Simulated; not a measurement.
## A plane-wave run on YSn₃

Input file of the program:

```yaml
crystal:
  lattice:
    - [4.696114, 0.187837, -4.657869]
    - [0.190317, 4.634556, 0.002479]
    - [4.688022, 0.192796, 4.649777]
  atoms:
    - { symbol: Sn, position: [0.209164, 0.491536, 0.759546] }
    - { symbol: Sn, position: [0.765416, 0.483487, 0.247155] }
    - { symbol: Sn, position: [0.9933, 0.968186, 0.509131] }
    - { symbol: Sn, position: [0.492977, 0.008659, 0.008142] }
    - { symbol: Sn, position: [0.243018, 0.505508, 0.256829] }
    - { symbol: Sn, position: [0.729551, 0.493878, 0.776905] }
    - { symbol: "Y", position: [0.027264, 0.018181, 0.981727] }
    - { symbol: "Y", position: [0.51266, 0.959218, 0.477936] }
kpoints:
  mp_grid: { grid: [3, 4, 3], shift: [0.5, 0.0, 0.0] }
magnetization:
  spin_polarized: false
scf:
  occupations: { method: fermi_dirac, width: 0.0653 }
  lower_state_search: "off"
  max_iter: 200
hamiltonian:
  pseudopotentials: { kind: paw }
  xc: r2scan
basis:
  ecutwfc: 500
  fft_grid_basis: typed
output:
  forces: true
  stress: true
  eigenvalues: true
  populations: true
  elf: true
  write_potential: true
  volumetric_format: npy
  dos:
    e_range: [-12, 8]
    de: 0.05
    projected: { site_lists: { Sn: [Sn], "Y": ["Y"] } }
checkpoint:
  read: saved_state
```

Run as

```sh
dft run input.yaml --threads 2 --pin off --max-ram 2560MiB --backend cpu --events-out ev --progress --plain --runs-dir out
```

The saved state is an earlier solution for the same cell, perhaps on another mesh. 

Parts of the output:

```
Pseudopotentials: kind: paw
Pseudopotential: Sn, paw, valence charge 14, recommended cutoff 500 eV (meta_gga), Sn.paw
Pseudopotential: Y, paw, valence charge 11, recommended cutoff 500 eV (meta_gga), Y.paw
Functional definition: r2SCAN
  exchange = r2scan_x(k0 = k0, k1 = k1, a1 = a1)
  correlation = r2scan_c
Crystal: 8 atoms, lattice volume = 202.063 Å³
Basis set: ecut = 500 eV, 5097 PW (Γ), exchange–correlation on 200×144×200 points (64 copies of the dense FFT grid, shifted against one another)
Bands: 64, of which v1, the nominal top of the filled ones, is band 53 counted from 1 (52 counted from 0)
Symmetry: 1 space group operations
Space group: P1 (ITA 1), of the structure as read, at distance tolerance 5.9e-5 Å
k-points: 19 of 36 (time reversal used)
Initial density: read from a saved state, or passed on in memory by an earlier SCF of this step, an earlier step, the calling program or the single point that the run made first
Functional: x = r2scan, c = r2scan; τ floored in thin density (d = 2e-4 eV/Å³)
SCF iter   1: F=-43953.7634 eV  Δρ=5.39e-4  dr2=3.34e-4  dr2_τ=3.30e-4
SCF iter   2: F=-43953.7636 eV  Δρ=3.04e-4  dr2=1.29e-4  dr2_τ=2.12e-5
SCF iter   3: F=-43953.7636 eV  Δρ=5.25e-5  dr2=8.26e-6  dr2_τ=3.52e-7
SCF iter   4: F=-43953.7635 eV  Δρ=1.91e-5  dr2=6.81e-7  dr2_τ=5.88e-8
SCF iter   5: F=-43953.7635 eV  Δρ=4.67e-6  dr2=6.45e-8  dr2_τ=2.01e-9
Free energy (F): -43953.7635 eV
Harris-Foulkes:  -43953.7635 eV  (|F-HF|=5.55e-8)
Internal energy: -43953.6940 eV  (E = F + TS)
E sigma→0 (E₀):  -43953.7287 eV
Entropy (-TS):   -0.0695 eV (-8.681 meV/atom)
Fermi energy:    12.4514 eV
--- Per-component energies (eV) ---
  E_band       = -630.4613
  E_kinetic    = 1738.4001
  E_local      = -5863.9862  (includes V_loc(G=0)·N_el)
  E_nonlocal   = -97.3372
  E_hartree    = 3445.5606
  E_xc         = -2589.9458
  E_vxc        = -1080.2471  (∫ρ·V_xc dr)
  E_paw        = -30639.4385  (= ΣΔE_a)
  E_vpaw       = -2283.2943  (= ΣTr[D̂ρ^β])
  E_aug_tail   = 0.0000  (compensation charges beyond the density's cutoff)
  E_vtau       = 64.8882  (kinetic-family band-sum trace: ∫τ·v_τ [+ j·A + Jᵃ·Aᵃ] dr)
  E_ewald      = -9951.0510
  E_core_change = 4.1040  (= ΣΔE_core)
  E_smearing   = -0.0695  (= −TS)
--- Forces (eV/Å), atoms counted from 1 ---
  atom   1  Sn     0.2680     0.2963    -1.5040
  atom   2  Sn    -0.0217     0.0915     0.1005
  atom   3  Sn    -0.3638     0.3827    -0.3631
  atom   4  Sn     0.0810    -0.2696    -0.8145
  atom   5  Sn     0.1236    -0.2892     0.1265
  atom   6  Sn    -0.2455    -0.0177     0.0626
  atom   7  Y      0.0593    -0.5357     1.4949
  atom   8  Y      0.0990     0.3417     0.8972
--- Stress (GPa, compression-positive) ---
        3.1904      -2.4439      -1.4818
       -2.4439       4.4302      -0.5193
       -1.4818      -0.5193       3.1158
  P = ⅓ Tr σ = 3.5788 GPa (35.788 kbar)
--- Löwdin populations: 8 sites ---
  site symbol       q [e]
     0     Sn     14.0393
     1     Sn     14.0516
     2     Sn     14.0430
     3     Sn     14.0556
     4     Sn     14.0585
     5     Sn     14.0652
     6      Y     10.7395
     7      Y     10.6501
  spilling = 0.0028 (of n_electrons = 106.0000)
```

Origin: a strained cell with displaced atoms, so it need not be a known compound. Caveats: the k mesh is coarse if the cell is a metal; atoms or cell far from equilibrium.

Timing: the run behind this (8 atoms in its input) took 3.4 min of wall time on 2 threads (processor not recorded). The program was a development build.
